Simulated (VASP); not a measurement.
# SnO₂: local potentials

SnO₂, P4_2/mnm (no. 136), 6 atoms in the cell. LDA, local potentials; PAW potentials Sn_d, O (LDA set).

## Input

INCAR.step1:
```
PREC = Accurate
ENCUT = 700
EDIFF = 1E-6
ISMEAR = 0
SIGMA = 0.02
LASPH = True
LREAL = False
ALGO = Normal
NELM = 120
LWAVE = True
LCHARG = False
NBANDS = 35
KPAR = 4
GGA = CA
LVHAR = True
```

INCAR.step2, as INCAR.step1 but for:
```
- LWAVE = True
- LVHAR = True
+ ISTART = 1
+ LWAVE = False
+ LVTOT = True
```

KPOINTS:
```
Automatic mesh
0
Gamma
  8 8 12
  0 0 0
```

POSCAR:
```
SnO2
1.0
    4.7380000000      0.0000000000      0.0000000000
    0.0000000000      4.7380000000      0.0000000000
    0.0000000000      0.0000000000      3.1865000000
Sn O
2 4
Direct
    0.5000000000      0.5000000000      0.5000000000
    0.0000000000      0.0000000000      0.0000000000
    0.8071000000      0.1929000000      0.5000000000
    0.6929000000      0.6929000000      0.0000000000
    0.1929000000      0.8071000000      0.5000000000
    0.3071000000      0.3071000000      0.0000000000
```

Commands (each step's output is kept before the next begins):
```
cat potpaw_LDA.64/Sn_d/POTCAR potpaw_LDA.64/O/POTCAR > POTCAR
cp INCAR.step1 INCAR
mpirun -np 4 vasp_std > vasp.out
mv LOCPOT LOCPOT.hartree
cp INCAR.step2 INCAR
mpirun -np 4 vasp_std > vasp.out
mv LOCPOT LOCPOT.total
```

## Result

- Top filled level over the potential at the emptiest point (eV): -6.89
- Mean exchange-correlation potential (eV): -11.80
- Exchange-correlation potential at the emptiest point (eV): -5.43

Limits: the top filled level is the valence top on the mesh where the run has a gap and the Fermi level where it has none, and both move with the k mesh.

VASP 6.6.1 took 128 s on 4 cores (Intel Xeon Platinum 8375C @ 2.90GHz (Ice Lake)), a shared host.
